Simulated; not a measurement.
Method: PBE+U (U_eff = 6 eV on X's open shell), scalar-relativistic; collinear spin; PAW, 420 eV, 12×12×12 k-mesh, Gaussian smearing of 0.05 eV; PAW files: the program's generated set soft_2.

The calculation on XSi2, where X is one element, gave:

| Quantity | Value |
| --- | --- |
| Space group | I4/mmm (No. 139) |
| Conventional cell | a = 3.398 Å, b = 3.398 Å, c = 10.141 Å, α = 90.00°, β = 90.00°, γ = 90.00° |
| Volume | 19.51 Å³/atom |
| Band gap | zero (metallic) |
| Density of states at the Fermi level | 0.47 states/(eV·atom) |
| Magnetic state | ferromagnetic |
| Site spin moments | X 7.29 μB |
| Spin moment of the cell | 7.65 μB |
| Bader charges | X 1.16; Si -0.58 e |
| f electrons (orthogonalised atomic orbitals) | X 7.02 |
| Bulk modulus (Birch–Murnaghan) | 85 GPa |
| Pressure derivative B0′ | 4.2 |

Sites: X on 2a, Si on 4e.

**Question.** Which element is X?
A. Tb
B. Gd
C. Eu
D. Sm

**Answer.** B. X is Gd, so the compound is GdSi2.

The structure was built from a prototype; whether the compound forms in it isn't claimed.

No spin–orbit coupling, a notable omission for heavy elements. The run wasn't fully tested for a lower electronic state. Site moments are of spin, integrated over atomic spheres. The moments were started parallel, and the real magnetic order may be another.

Run times: 8 of the runs behind this (inputs of 3 atoms) took 67 s to 1.7 min of wall time each (median 74 s), on 2 threads of Arm Neoverse V1. Launch command: `dft run input.yaml --threads 2 --pin off --max-ram 2662MiB --backend cpu --events-out ev --progress --plain --runs-dir out`. The hosts were shared with other jobs. The program was a development build.
